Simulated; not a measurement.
## Sn5Se2S3 (R-3m) at 2 levels of theory

One geometry, relaxed with PBE; plane waves with PAW potentials, scalar-relativistic. No spin polarisation. Gaps are the least over mesh and band path; pressure is positive in compression.

```cif
data_structure
_symmetry_space_group_name_H-M 'R-3m:H'
_symmetry_Int_Tables_number 166
_cell_length_a 4.1968
_cell_length_b 4.1968
_cell_length_c 51.3716
_cell_angle_alpha 90.000
_cell_angle_beta 90.000
_cell_angle_gamma 120.000
_cell_volume 783.59
loop_
_atom_site_label
_atom_site_type_symbol
_atom_site_symmetry_multiplicity
_atom_site_Wyckoff_symbol
_atom_site_fract_x
_atom_site_fract_y
_atom_site_fract_z
_atom_site_occupancy
Sn1 Sn 6 c 0.33333 0.66667 0.76345 1
Sn2 Sn 6 c 0.00000 0.00000 0.69894 1
Sn3 Sn 3 b 0.66667 0.33333 0.83333 1
Se1 Se 6 c 0.33333 0.66667 0.86825 1
S1 S 6 c 0.66667 0.33333 0.73128 1
S2 S 3 a 0.00000 0.00000 0.00000 1
```

| level | cutoff (eV) | k mesh | gap (eV) | pressure (GPa) |
| --- | --- | --- | --- | --- |
| PBE | 420 | 12×12×12 | 0.10 | 0.0 |

Question: What comes out on the same cell with LDA?

Answer:
| level | cutoff (eV) | k mesh | gap (eV) | pressure (GPa) |
| --- | --- | --- | --- | --- |
| LDA | 420 | 12×12×12 | 0.14 | -4.3 |

The cell was found from a structure generator's guess, not taken from experiment.

Wall times with 10 atoms in the input, where recorded: PBE single point, 2.6 min; LDA single point, 2.8 min; PBE cell relaxation, 3.3 min. They ran on 4 threads of Intel Xeon Platinum 8488C (Sapphire Rapids). The times give a sense of scale, and aren't a controlled comparison. The hosts were shared, and the program was a development build.
